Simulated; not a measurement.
These are results of DFT PBE, scalar-relativistic, plane waves, PAW, not measurements. Each cell gets a short relaxation within its symmetry: 420 eV, a coarse mesh through Γ, smearing of 0.15 eV, at most 16 steps to 0.08 eV/Å and 0.8 GPa. No spin polarisation. Energies are free energies per atom, good to about 0.1 eV/atom between metallic cells, end volumes are rough, and groups of ends are read at 0.1 Å.

Two trial cells of K₃TaO₃, not yet relaxed:

A.

```yaml
crystal:
  lattice:
    - [7.85000, 0.00000, 0.00000]
    - [-3.92500, 6.79830, 0.00000]
    - [0.00000, 0.00000, 5.45000]
  atoms:
    - { symbol: K, position: [0.64140, 0.73200, 0.75000] }
    - { symbol: K, position: [0.09060, 0.35860, 0.75000] }
    - { symbol: K, position: [0.26800, 0.90940, 0.75000] }
    - { symbol: K, position: [0.90940, 0.64140, 0.25000] }
    - { symbol: K, position: [0.73200, 0.09060, 0.25000] }
    - { symbol: K, position: [0.35860, 0.26800, 0.25000] }
    - { symbol: Ta, position: [0.66667, 0.33333, 0.75000] }
    - { symbol: Ta, position: [0.33333, 0.66667, 0.25000] }
    - { symbol: O, position: [0.41000, 0.31800, 0.75000] }
    - { symbol: O, position: [0.68200, 0.09200, 0.75000] }
    - { symbol: O, position: [0.90800, 0.59000, 0.75000] }
    - { symbol: O, position: [0.09200, 0.41000, 0.25000] }
    - { symbol: O, position: [0.59000, 0.68200, 0.25000] }
    - { symbol: O, position: [0.31800, 0.90800, 0.25000] }
```

B.

```yaml
crystal:
  lattice:
    - [5.26000, 0.00000, 0.00000]
    - [0.00000, 5.26000, 0.00000]
    - [0.00000, 0.00000, 5.26000]
  atoms:
    - { symbol: K, position: [0.50000, 0.00000, 0.50000] }
    - { symbol: K, position: [0.50000, 0.50000, 0.00000] }
    - { symbol: K, position: [0.00000, 0.50000, 0.50000] }
    - { symbol: Ta, position: [0.00000, 0.00000, 0.00000] }
    - { symbol: O, position: [0.50000, 0.00000, 0.00000] }
    - { symbol: O, position: [0.00000, 0.50000, 0.00000] }
    - { symbol: O, position: [0.00000, 0.00000, 0.50000] }
```

Question: Does the order of the two change on relaxation?

Answer: As given, A is lower by 0.94 eV/atom. Relaxed, A is lower by 0.92 eV/atom, so the order holds. A goes from P6_3/m at 20.8 Å³/atom to P6_3/mmc at 24.6 Å³/atom and gains 0.16 eV/atom. B goes from Pm-3m at 20.8 Å³/atom to Pm-3m at 16.4 Å³/atom and gains 0.18 eV/atom. The closest pair in A goes from Ta–O at 1.96 Å to Ta–O at 1.87 Å. The closest pair in B goes from K–O and Ta–O at 2.63 Å to K–O and Ta–O at 2.43 Å. At the end: counting O atoms around K and Ta (those within 1.25 times the shortest such distance or 1.15 times the sum of covalent radii, 1.27 where that leaves under three; a plus sign parts nearer from farther groups), A has K 2+2, Ta 3 and B has K 4, Ta 6.

Spin–orbit coupling, which can matter for Ta, is left out.

Of two of the runs behind this (PBE cell relaxation; inputs of 7 to 14 atoms), the shorter took 12 s of wall time and the longer 1.9 min, on one thread of AMD EPYC 7R43 (Zen 3). Launch command: `dft run input.yaml --threads 1 --pin off --max-ram 2560MiB --backend cpu --events-out ev --progress --plain --runs-dir out`. The hosts were shared, and the program was a development build.
